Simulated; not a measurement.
ThCr2Si2-type LuNi2Si2

Method: PBE, scalar-relativistic; collinear spin; PAW, 420 eV, 10×10×10 k-mesh, Gaussian smearing of 0.05 eV; PAW files: the program's generated set soft_2.

```
Lu Ni Si
1.0
    -1.95858    1.95858    4.75421
     1.95858   -1.95858    4.75421
     1.95858    1.95858   -4.75421
Lu Ni Si
1 2 2
Direct
  0.00000 0.00000 0.00000
  0.75000 0.25000 0.50000
  0.25000 0.75000 0.50000
  0.37509 0.37509 0.00000
  0.62491 0.62491 0.00000
```

The start was a prototype's sites filled with these elements; the Crystallography Open Database holds the compound in this structure.

The geometry is fixed. Moments are started on Ni in several ways. Signs follow the order of those atoms. q is the propagation vector of an order in a doubled cell, in units of this cell's reciprocal vectors; doubled cells take an equivalent mesh or are counted from a ferromagnetic run in the same cell, unless said otherwise. Energies count from the first row, the state in which the cell was relaxed.

The starts:
- ferromagnetic
- no spin polarisation
- antiferromagnetic in the cell, signs +-
- antiparallel, q = (0, 0, 1/2), signs ++--
- antiparallel, q = (0, 1/2, 0), signs ++--
- antiparallel, q = (1/2, 1/2, 1/2), signs ++--
- small parallel moments

Question: Which start ends lowest, and how far above it lies the solution without spin polarisation?

Answer: No start ends more than 0.5 meV/atom under the solution without spin polarisation, so no stable magnetic order is resolved.

| start | largest typed moment (μB) | ΔE (meV/atom) | gap on the mesh (eV) | P (GPa) | final spin moments (μB) |
| --- | --- | --- | --- | --- | --- |
| ferromagnetic | 0.80 | 0.0 | metal | 0.0 | none |
| no spin polarisation | 0.00 | 0.0 | metal | 0.0 | none |
| antiferromagnetic in the cell, signs +- | 0.80 | 0.0 | metal | 0.0 | none |
| antiparallel, q = (0, 0, 1/2), signs ++-- | 0.80 | 0.0 | metal | 0.0 | none |
| antiparallel, q = (0, 1/2, 0), signs ++-- | 0.80 | 0.0 | metal | 0.0 | none |
| antiparallel, q = (1/2, 1/2, 1/2), signs ++-- | 0.80 | 0.0 | metal | 0.0 | none |
| small parallel moments | 0.50 | 0.0 | metal | 0.0 | none |

The moments vanished in all starts.

Only orders that fit these small cells were tried.

Spin–orbit coupling is left out.

Run times: 8 of the runs behind this (inputs of 5 to 10 atoms) took 7.1 s to 7.9 min of wall time each (median 2 min), on 4 threads of Arm Neoverse V1. For example: PBE cell relaxation (5 atoms), 1.8 min; PBE single point (6 runs, 5 to 10 atoms), 7.1 s to 7.9 min each. Launch command: `dft run input.yaml --threads 4 --pin off --max-ram 8192MiB --backend cpu --events-out ev --progress --plain --runs-dir out`. This isn't a like-for-like benchmark. The hosts were shared with other jobs. The program was a development build.
